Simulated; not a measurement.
AgPd:

```
Ag Pd
1.0
     2.84256    0.00000    0.00000
     0.00000    2.84256    0.00000
     0.00000    0.00000    4.07453
Ag Pd
1 1
Cartesian
  1.4213 1.4213 2.0373
  0.0000 0.0000 0.0000
```

The cell was built by a generator and needn't be a form met in nature.

```yaml
Program: an electronic-structure code
Task: relaxation of cell and atoms
Functional: HF
Potentials_or_basis: built-in PAW
Cutoff: "420 eV (not typed: the program's choice for these potentials)"
k_mesh: 5 × 5 × 4
Occupations: fermi-dirac, width 0.05 eV
Spin: no spin polarisation
```

At the start: volume 16.46 Å³/atom.

Task: How do energy, volume and symmetry change on relaxing?

Result: It ends after 9 steps and the volume is 19.91 Å³/atom (+20.9 %); space group P4/mmm (No. 123, to 0.05 Å).

Step by step:
```
step  energy change (eV)  largest force (eV/Å)  volume (Å³)
   1              0.0000                0.0000        32.92
   2             -0.2217                0.0000        37.42
   3             -0.2457                0.0000        39.06
   4             -0.2486                0.0000        40.10
   5             -0.2492                0.0000        40.11
   6             -0.2487                0.0000        40.20
   7             -0.2960                0.0000        40.20
   8             -0.2995                0.0000        39.81
   9             -0.2963                0.0000        39.81
```

Final structure:
```xyz
2
Lattice="3.1155 0.0000 0.0000 0.0000 3.1155 0.0000 0.0000 0.0000 4.1014" Properties=species:S:1:pos:R:3 pbc="T T T"
Ag    1.5578    1.5578    2.0507
Pd    0.0000    0.0000    0.0000
```

Caveat: the k mesh is coarse (spacing up to 0.44 Å⁻¹), so the values aren't converged, least of all with exact exchange; the volume moved by over 15 %; the plane-wave basis is chosen anew once the cell has moved, so the energies of steps on either side of that aren't comparable; the pressure holds a Pulay correction of +1.2 GPa for the finite cutoff; the PAW data sets come from PBE, with cores solved anew for the run's functional, which leaves a small shift of forces and pressure.

Run time: a run of the HF cell relaxation behind this (2 atoms in its input) took 2.7 min of wall time on 2 threads of Arm Neoverse V1, with a peak memory of 0.95 GiB. The command was `dft run input.yaml --threads 2 --pin off --max-ram 5632MiB --backend cpu --events-out ev --progress --plain --runs-dir out`. The host was shared with other jobs. The program was a development build.
